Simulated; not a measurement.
# Stability checks on a candidate for MgCd3S4

The structure comes from a generated guess, relaxed at this level; another structure or a mixture of phases may lie lower.

All numbers below come from DFT PBE, scalar-relativistic, plane waves, PAW. Plane waves to 420 eV, a 6×6×6 mesh through Γ for the 8-atom cell and 0.02 eV Gaussian smearing; no spin polarisation.

```
CELL_PARAMETERS angstrom
5.86740 0.00000 0.00000
0.00000 5.86740 0.00000
0.00000 0.00000 5.86740
ATOMIC_POSITIONS crystal
Mg 0.50000 0.50000 0.50000
Cd 0.00000 0.00000 0.50000
Cd 0.00000 0.50000 0.00000
Cd 0.50000 0.00000 0.00000
S 0.74347 0.74347 0.74347
S 0.74347 0.25653 0.25653
S 0.25653 0.74347 0.25653
S 0.25653 0.25653 0.74347
```

The zero of energy is the elements' standard structures at the same level; no fitted shifts are applied.

Task: These tests were run: energy against the elements; random kick, then relaxation without symmetry; phonons at Γ; elastic tensor. What do they show?

Result:

```json
{"test": "energy against the elements", "result": "−0.850 eV/atom"}
{"test": "random kick, then relaxation without symmetry", "result": "returns"}
{"test": "phonons at Γ", "result": "lowest optical mode 55 cm⁻¹"}
{"test": "elastic tensor", "result": "least eigenvalue 20 GPa"}
```

It fails none of these tests. Whether a mixture of other phases lies lower isn't tested here. Phonons away from Γ weren't computed.

The reference form of S is held partly by dispersion forces, which this level lacks. The kick test ran on a coarse mesh. The run for the phonons used a 6×6×6 k mesh. The run for the elastic tensor used a 6×6×6 k mesh.

Wall time of the runs, where recorded: PBE single point (8 atoms), 3 s; PBE cell relaxation (2 runs, 8 atoms), 14 to 25 s each; PBE elastic-constant run (8 atoms), 9.8 min; PBE phonon run, 12 min. They ran on one thread of AMD EPYC 9R45 (Zen 5). Launch command: `dft run input.yaml --threads 1 --pin off --max-ram 2560MiB --backend cpu --events-out ev --progress --plain --runs-dir out`. This isn't a like-for-like benchmark. The hosts were shared, so the times are rough. The program was a development build.
